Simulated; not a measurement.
Computed with DFT PBE, scalar-relativistic, plane waves, PAW. All cells share a 420 eV cutoff and Γ-centred k meshes spaced at most about 0.3 Å⁻¹ (about 0.25 or finer for metals, 2π included). Collinear spin in cells that started with moments and kept them past the coarse steps, no spin elsewhere.

Each of these unrelaxed guesses is relaxed in cell and atoms within its symmetry. A guess keeps its type if space group and coordination stay and the shape of the cell changes little (axis ratios within about 15 %, angles within 6°); the volume may change.

1. K3LuN2

```
K Lu N
1.0
    -3.08211    3.08211    2.74413
     3.08211   -3.08211    2.74413
     3.08211    3.08211   -2.74413
K Lu N
3 1 2
Cartesian
  3.0821 0.0000 0.0000
  0.0000 3.0821 0.0000
  0.0000 0.0000 2.7441
  0.0000 0.0000 0.0000
  0.0000 0.0000 4.3528
  0.0000 0.0000 1.1354
```

2. Cu3Mo (collinear spin from parallel moments)

```
Cu Mo
1.0
     3.93248    0.00000    0.00000
    -1.96624    3.40563    0.00000
     0.00000    0.00000    4.55622
Cu Mo
3 1
Direct
  0.33333 0.66667 0.00000
  0.66667 0.33333 0.00000
  0.00000 0.00000 0.00000
  0.00000 0.00000 0.50000
```

3. SiSn2

```
Si Sn
1.0
     4.06678    0.00000    0.00000
    -2.03339    3.52193    0.00000
     0.00000    0.00000    9.96153
Si Sn
2 4
Direct
  0.00000 0.00000 0.37500
  0.00000 0.00000 0.62500
  0.33333 0.66667 0.04167
  0.66667 0.33333 0.70833
  0.33333 0.66667 0.29167
  0.66667 0.33333 0.95833
```

**Question.** Which keep their type?

**Answer.** Guesses 2 and 3 keep their type.

```tsv
guess	kept	start group	end group	V start (Å³/atom)	V end	b/a and c/a, end over start	nearest neighbours start	nearest neighbours end
1	no	I4/mmm	I4/mmm	17.4	42.3	1.00, 1.28	K 2/6, Lu 2, N 1	K 2/10, Lu 2, N 1
2	yes	P6/mmm	P6/mmm	15.3	18.1	1.00, 1.00	Cu 6/8, Mo 2	Cu 6/8, Mo 2
3	yes	P-3m1	P-3m1	23.8	30.7	1.00, 1.00	Si 4, Sn 4	Si 4, Sn 4
```

Neighbours count within 15 % of an atom's shortest distance; end groups are read at 0.02 Å (0.05 Å in metals).

Another magnetic order may lie lower. Cells relaxed within their symmetry can be saddle points.

In counts of neighbours, a slash parts the counts of unlike sites.

Run times: 3 of the runs behind this (PBE cell relaxation; inputs of 4 to 6 atoms) needed 58 s to 3.8 min of wall time each, on one thread of various Arm Neoverse and Intel Xeon processors. Launch command: `dft run input.yaml --threads 1 --pin off --max-ram 2560MiB --backend cpu --events-out ev --progress --plain --runs-dir out`. The hosts were shared, and the program was a development build.
